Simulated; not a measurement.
Input

```yaml
crystal:
  lattice:
    - [2.5886444983, 0.0, 0.0]
    - [-1.2943222492, 2.2418318969, 0.0]
    - [0.0, 0.0, 4.363548603]
  atoms:
    - { symbol: Si, position: [0.3333333333, 0.6666666667, 0.25] }
    - { symbol: Si, position: [0.6666666667, 0.3333333333, 0.75] }
hamiltonian:
  xc: pbe
  pseudopotentials:
    kind: paw
    paw:
      Si: "pseudopotentials/Si.paw"
basis:
  ecutwfc: 420
  fft_grid_basis: typed
kpoints:
  mp_grid: { grid: [22, 22, 11], shift: [0, 0, 0] }
magnetization:
  spin_polarized: false
scf:
  occupations: { method: fermi_dirac, width: 0.1 }
output:
  stress: true
```

Terminal output

```
Engine: dft, x86_64-unknown-linux-gnu
Pseudopotentials: kind: paw
Pseudopotential: Si, paw, valence charge 4, recommended cutoff 420 eV (normal) 
Functional definition: PBE
  parameter kappa = 0.804
  parameter beta = 0.06672455060314922
  exchange = pbe_x(kappa = kappa, mu = beta*pi^2/3)
  correlation = pbe_c(beta = beta)
Crystal: 2 atoms, lattice volume = 25.323 Å³
Basis set: ecut = 420 eV, 513 PW (Γ)
Bands: 8, of which v1, the nominal top of the filled ones, is band 4 counted from 1 (3 counted from 0)
Symmetry: 24 space group operations
Space group: P63/mmc (ITA 194), of the structure as read, at distance tolerance 2.9e-5 Å
k-points: 312 of 5324
Non-local potential: Si, projectors of the file, l = 0: 2, l = 1: 2, l = 2: 2
PAW form: soft (Blöchl's): semilocal exchange-correlation on the pseudo side does not see the compensation charge
PAW one-centre angular grid: Si, 110 points (default); XC on 64 Gauss nodes
Initial density: superposition of atomic densities (neutral atoms: chi_scale 0, normalization atom), corrected by the library's trained network
Initial wavefunctions: pseudopotential atomic-orbital guess
Functional: x = pbe(κ = 0.804, μ = 0.2195149727645171), c = pbe(β = 0.06672455060314922)
SCF iter   1: F=—  HF=-1270.488746 eV  |F-HF|=—  |Δ(HF+E_count)|=         —  Δρ=4.21e-3  dr2=2.72e-3  ethr=1.77e-3  ⟨swp⟩=5.1  Hψ=19329  notcnv=0
SCF iter   2: F=—  HF=-1270.488891 eV  |F-HF|=—  |Δ(HF+E_count)|=   1.45e-4  Δρ=2.57e-3  dr2=1.03e-3  ethr=3.40e-5  ⟨swp⟩=1.0  Hψ=5003  notcnv=0
SCF iter   3: F=—  HF=-1270.488896 eV  |F-HF|=—  |Δ(HF+E_count)|=   4.44e-6  Δρ=7.59e-5  dr2=6.17e-7  ethr=1.29e-5  ⟨swp⟩=2.0  Hψ=3680  notcnv=0
SCF iter   4: F=—  HF=-1270.488896 eV  |F-HF|=—  |Δ(HF+E_count)|=   1.77e-7  Δρ=1.38e-5  dr2=1.23e-8  ethr=7.71e-9  ⟨swp⟩=2.7  Hψ=3870  notcnv=0
iter 5 did not close the SCF: its close was put off for the readings that it lacked (scf_convergence_deferred on its scf_iter line)
SCF iter   5: F=-1270.488896 eV  HF=-1270.488896 eV  |F-HF|=5.23e-12  |Δ(HF+E_count)|=  2.56e-10  Δρ=1.36e-6  dr2=3.14e-10  ethr=1.54e-10  ⟨swp⟩=2.1  Hψ=3721  notcnv=0
SCF iter   6: F=-1270.488896 eV  HF=-1270.488896 eV  |F-HF|=0.00e0  |Δ(HF+E_count)|=  4.71e-11  Δρ=1.14e-7  dr2=2.09e-12  ethr=3.93e-12  ⟨swp⟩=1.0  Hψ=7259  notcnv=0
SCF 1 converged in 6 iterations: F = -1270.488896 eV  dr2 = 2.09e-12
SCF converged after 6 iterations
Free energy (F): -1270.488896 eV
Harris-Foulkes:  -1270.488896 eV  (|F-HF|=0.00e0)
Internal energy: -1270.464752 eV  (E = F + TS)
E sigma→0 (E₀):  -1270.476824 eV
Entropy (-TS):   -0.024143 eV (-12.072 meV/atom)
Fermi energy:    12.678730 eV
--- Per-component energies (eV) ---
  E_band       = 51.627465
  E_kinetic    = 88.117779
  E_local      = 14.546022  (includes V_loc(G=0)·N_el)
  E_nonlocal   = 50.907932
  E_hartree    = 0.535439
  E_xc         = -114.380609
  E_vxc        = -98.818261  (∫ρ·V_xc dr)
  E_paw        = -1024.733689  (= ΣΔE_a)
  E_vpaw       = -4.196897  (= ΣTr[D̂ρ^β])
  E_aug_tail   = 0.000012  (compensation charges beyond the density's cutoff)
  E_ewald      = -285.457638
  E_smearing   = -0.024143  (= −TS)
  E_closure    = 0.000000  (closes the sum)
  Σ components = -1270.488896   (vs F -1270.488896, Δ=0.00e0)
--- Stress (GPa, compression-positive) ---
       14.177991       0.000000       0.000000
        0.000000      14.177991       0.000000
        0.000000       0.000000      14.567153
  P = ⅓ Tr σ = 14.3077 GPa (143.077 kbar)
```

Cost: the PBE equation of state behind this (2 atoms in its input) took 7 s of wall time on one thread (processor not recorded). The program was a development build.
